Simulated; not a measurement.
Level of theory: DFT PBE, scalar-relativistic, plane waves, PAW. Settings: cutoff 420 eV, Γ-centred meshes spaced at most about 0.3 Å⁻¹, and about 0.25 Å⁻¹ or finer for metals (2π included), Gaussian smearing. No spin polarisation.

These are static total energies at zero pressure.

Two forms of GaB2As3 were relaxed alike.

1.

```xyz
6
Lattice="-1.7917 1.7917 7.8529 1.7917 -1.7917 7.8529 1.7917 1.7917 -7.8529" Properties=species:S:1:pos:R:3 pbc="T T T"
Ga    0.0000    0.0000    0.0000
B     0.0000    0.0000   10.6038
B     0.0000    0.0000    5.1020
As    1.7917    0.0000    6.2610
As    1.7917    0.0000    1.5919
As    0.0000    1.7917    3.9265
```

2.

```xyz
6
Lattice="3.9226 0.0000 0.0000 0.0000 3.9226 0.0000 0.0000 0.0000 6.8888" Properties=species:S:1:pos:R:3 pbc="T T T"
Ga    1.9613    1.9613    5.7432
B     0.0000    0.0000    3.0140
B     1.9613    1.9613    0.9809
As    1.9613    0.0000    1.9826
As    0.0000    1.9613    1.9826
As    0.0000    0.0000    5.0747
```

Task: Which is lower in energy, and by how much?

Result: Cell 1 is lower, by 0.45 eV/atom. Cell 1 has Ga and B ordered on zinc blende sites, space group I-4m2 (No. 119), 16.8 Å³/atom and a gap of 0.51 eV on its mesh; cell 2 has space group P4mm (No. 99), 17.7 Å³/atom and no gap. The shortest distance is 2.13 Å (B–As) in cell 1 and 2.06 Å (B–As) in cell 2. The denser one is the lower, and pressure would at first widen the difference. In cell 1, around Ga lie 4 As at 2.40 Å; around B lie 4 As at 2.13–2.14 Å; around As on a site of symmetry 2mm lie 2 B at 2.13 Å and 2 Ga at 2.40 Å; 1 more site not described. In cell 2, Ga has 1 B at 2.13 Å and 4 As at 2.85 Å; B on its first site is surrounded by 1 As at 2.06 Å and 4 As at 2.22 Å; around As on a site of symmetry 2mm lie 4 B at 2.20–2.22 Å and 4 As at 2.77 Å; 2 more sites not described. Both come from invented guesses. The lowest form computed isn't among them: it has Ga and B ordered on wurtzite sites, space group Cmc2_1 (No. 36), 16.6 Å³/atom and lies 62 meV/atom below the best shown.

Kohn–Sham gaps at this level usually fall short of measured ones. Cells relaxed within their symmetry can be saddle points. Some structure types and database cells were kept out of the candidates from the start, so a known form may be missing.
